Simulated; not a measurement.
All numbers below come from an electronic-structure code, DFT PBE, scalar-relativistic, plane waves, PAW. Cutoff 420 eV, Γ-centred meshes of about 0.25 Å⁻¹ or finer for metals and 0.3 Å⁻¹ for insulators (2π included), Gaussian smearing. Collinear spin where magnetic atoms keep a moment.

These are static total energies at zero pressure.

Two relaxed structures of Li3TiO3:

A. (ferromagnetic moments up to 0.3 μB)

```yaml
crystal:
  lattice:
    - [-1.97287, 1.97287, 4.53259]
    - [1.97287, -1.97287, 4.53259]
    - [1.97287, 1.97287, -4.53259]
  atoms:
    - { symbol: Li, position: [0.34054, 0.84054, 0.50000] }
    - { symbol: Li, position: [0.84054, 0.34054, 0.50000] }
    - { symbol: Li, position: [0.53545, 0.53545, 0.00000] }
    - { symbol: Ti, position: [0.10271, 0.10271, 0.00000] }
    - { symbol: O, position: [0.07118, 0.57118, 0.50000] }
    - { symbol: O, position: [0.57118, 0.07118, 0.50000] }
    - { symbol: O, position: [0.30983, 0.30983, 0.00000] }
```

B. (ferromagnetic moments up to 0.3 μB)

```yaml
crystal:
  lattice:
    - [2.83921, -4.74524, 0.00000]
    - [2.83921, 4.74524, 0.00000]
    - [-1.87465, 0.00000, 3.14809]
  atoms:
    - { symbol: Li, position: [0.01357, 0.57246, 0.72969] }
    - { symbol: Li, position: [0.57246, 0.01357, 0.72969] }
    - { symbol: Li, position: [0.26685, 0.26685, 0.38782] }
    - { symbol: Ti, position: [0.76946, 0.76946, 0.23365] }
    - { symbol: O, position: [0.81336, 0.13613, 0.36990] }
    - { symbol: O, position: [0.13613, 0.81336, 0.36990] }
    - { symbol: O, position: [0.64527, 0.64527, 0.63038] }
```

Question: Which is lower in energy, and by how much?

Answer: A is lower, by 89 meV/atom. A has space group I4mm (No. 107), 10.1 Å³/atom and no gap on its mesh; B has space group Cm (No. 8), 12.1 Å³/atom and no gap. Counting O atoms around Li and Ti (those within 1.25 times the shortest such distance or 1.15 times the sum of covalent radii; a plus sign parts nearer from farther groups; a slash parts the counts of unlike sites), A has Li 3+1/5, Ti 5 and B has Li 1+2/4, Ti 4. The denser one is the lower, and pressure would at first widen the difference. Both come from trial cells of a structure search, whose lowest cell (Pm-3m, 9.5 Å³/atom) lies 24 meV/atom below the lower of the two.

Another magnetic order may lie lower. Cells relaxed within their symmetry can be saddle points. Some types were kept out of the candidates beforehand, so the set may lack a known form.

Timing: 3 of the runs behind this (PBE cell relaxation; inputs of 7 atoms) took 87 s to 16 min of wall time each, on one thread of Intel Xeon at 2.5 GHz (Skylake/Cascade Lake). Launch command: `dft run input.yaml --threads 1 --pin off --max-ram 2560MiB --backend cpu --events-out ev --progress --plain --runs-dir out`. The hosts were shared, so the times are rough. The program was a development build.
